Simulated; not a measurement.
An input:

```yaml
crystal:
  lattice:
    - [2.860583075, 0.0, 0.0]
    - [-1.4302915375, 2.4773376126, 0.0]
    - [0.0, 0.0, 5.103753893]
  atoms:
    - { symbol: W, position: [0.3333333333, 0.6666666667, 0.25] }
    - { symbol: W, position: [0.6666666667, 0.3333333333, 0.75] }
hamiltonian:
  xc: rpbe
  pseudopotentials:
    kind: paw
    paw:
      W: "pseudopotentials/W.paw"
basis:
  ecutwfc: 420
  fft_grid_basis: typed
kpoints:
  mp_grid: { grid: [15, 15, 7], shift: [0, 0, 0] }
magnetization:
  spin_polarized: false
scf:
  occupations: { method: fermi_dirac, width: 0.1 }
  lower_state_search: "off"
output:
  stress: true
  write_density: true
  write_potential: true
  elf: true
  volumetric_format: npy
```

Terminal output

```
Engine: dft, aarch64-unknown-linux-gnu
Pseudopotentials: kind: paw
Pseudopotential: W, paw, valence charge 14, recommended cutoff 420 eV (normal) 
Functional definition: RPBE
  parameter kappa = 0.804
  parameter beta = 0.06672455060314922
  exchange = rpbe_x(kappa = kappa, mu = beta*pi^2/3)
  correlation = pbe_c(beta = beta)
Crystal: 2 atoms, lattice volume = 36.168 Å³
Basis set: ecut = 420 eV, 713 PW (Γ)
Bands: 18, of which v1, the nominal top of the filled ones, is band 14 counted from 1 (13 counted from 0)
Symmetry: 24 space group operations
Space group: P63/mmc (ITA 194), of the structure as read, at distance tolerance 3.3e-5 Å
k-points: 108 of 1575
Non-local potential: W, projectors of the file, l = 0: 3, l = 1: 2, l = 2: 2, l = 3: 1
PAW form: soft (Blöchl's): semilocal exchange-correlation on the pseudo side does not see the compensation charge
PAW frozen core: W, regenerated for the run's functional, and the local potential with it (the file was generated under x = pbe(κ = 0.804, μ = 0.2195149727645171), c = pbe(β = 0.06672455060314922))
PAW one-centre angular grid: W, 590 points (default); XC on 64 Gauss nodes
Initial density: superposition of atomic densities (neutral atoms: chi_scale 0, normalization atom), corrected by the library's trained network
Initial wavefunctions: pseudopotential atomic-orbital guess
Functional: x = rpbe, c = pbe(β = 0.06672455060314922)
SCF iter   1: F=—  HF=-20793.990008 eV  |F-HF|=—  |Δ(HF+E_count)|=         —  Δρ=5.69e-3  dr2=7.58e-3  ethr=1.77e-3  ⟨swp⟩=5.0  Hψ=8055  notcnv=0
SCF iter   2: F=—  HF=-20793.990301 eV  |F-HF|=—  |Δ(HF+E_count)|=   2.93e-4  Δρ=3.60e-3  dr2=3.38e-3  ethr=2.71e-5  ⟨swp⟩=2.0  Hψ=3135  notcnv=0
SCF iter   3: F=—  HF=-20793.989954 eV  |F-HF|=—  |Δ(HF+E_count)|=   3.47e-4  Δρ=4.69e-4  dr2=4.11e-5  ethr=1.21e-5  ⟨swp⟩=2.0  Hψ=2586  notcnv=0
SCF iter   4: F=—  HF=-20793.989954 eV  |F-HF|=—  |Δ(HF+E_count)|=   2.22e-7  Δρ=1.19e-4  dr2=4.92e-6  ethr=1.47e-7  ⟨swp⟩=2.0  Hψ=3278  notcnv=0
SCF iter   5: F=—  HF=-20793.989953 eV  |F-HF|=—  |Δ(HF+E_count)|=   9.57e-7  Δρ=3.44e-5  dr2=2.90e-7  ethr=1.76e-8  ⟨swp⟩=2.4  Hψ=2610  notcnv=0
SCF iter   6: F=-20793.989953 eV  HF=-20793.989953 eV  |F-HF|=4.07e-10  |Δ(HF+E_count)|=   1.05e-8  Δρ=4.01e-6  dr2=4.37e-9  ethr=3.57e-10  ⟨swp⟩=8.5  Hψ=12004  notcnv=0
SCF 1 converged in 6 iterations: F = -20793.989953 eV  dr2 = 4.37e-9
SCF converged after 6 iterations
Free energy (F): -20793.989953 eV
Harris-Foulkes:  -20793.989953 eV  (|F-HF|=4.07e-10)
Internal energy: -20793.914379 eV  (E = F + TS)
E sigma→0 (E₀):  -20793.952166 eV
Entropy (-TS):   -0.075574 eV (-37.787 meV/atom)
Fermi energy:    19.190717 eV
--- Per-component energies (eV) ---
  E_band       = -245.320048
  E_kinetic    = 890.231835
  E_local      = -1388.238239  (includes V_loc(G=0)·N_el)
  E_nonlocal   = -0.769329
  E_hartree    = 486.517762
  E_xc         = -530.680616
  E_vxc        = -472.144747  (∫ρ·V_xc dr)
  E_paw        = -17149.105386  (= ΣΔE_a)
  E_vpaw       = -247.433229  (= ΣTr[D̂ρ^β])
  E_aug_tail   = -0.000117  (compensation charges beyond the density's cutoff)
  E_ewald      = -3101.835141
  E_core_change = -0.035149  (= ΣΔE_core)
  E_smearing   = -0.075574  (= −TS)
  E_closure    = 0.000000  (closes the sum)
  Σ components = -20793.989953   (vs F -20793.989953, Δ=0.00e0)
--- Stress (GPa, compression-positive) ---
      -18.886482       0.000000       0.000000
        0.000000     -18.886482       0.000000
        0.000000       0.000000     -15.491743
  P = ⅓ Tr σ = -17.7549 GPa (-177.549 kbar)
--- Band table (eV; the first three rows and the last of 108) ---
  k-point 0: bands = ["-54.7024", "-54.6579", "-19.2768", "-18.6339", "-18.4490", "-18.4490", "-18.3823", "-18.3823", "10.6361", "13.7550", "17.7134", "18.7171", "18.8650", "18.8650", "19.3560", "19.3560", "21.0134", "21.0134"]
  k-point 1: bands = ["-54.7002", "-54.6601", "-19.2463", "-18.6671", "-18.4457", "-18.4457", "-18.3856", "-18.3856", "10.8083", "13.6781", "17.6389", "18.3646", "18.8422", "18.8422", "19.2923", "19.2923", "21.1685", "21.1685"]
  k-point 2: bands = ["-54.6941", "-54.6663", "-19.1599", "-18.7593", "-18.4364", "-18.4364", "-18.3949", "-18.3949", "11.2981", "13.3839", "17.4583", "17.7150", "18.8173", "18.8173", "19.1381", "19.1381", "21.5637", "21.5637"]
  k-point 107: bands = ["-54.6051", "-54.6051", "-19.0939", "-19.0939", "-19.0156", "-18.9801", "-18.7266", "-18.7266", "16.1625", "16.1625", "16.5284", "16.8156", "17.8751", "17.8751", "19.6057", "20.0468", "22.9681", "22.9681"]
```

Cost: the RPBE equation of state behind this (2 atoms in its input) took 2.2 s (wall time) on 2 threads (processor not recorded). The program was a development build.
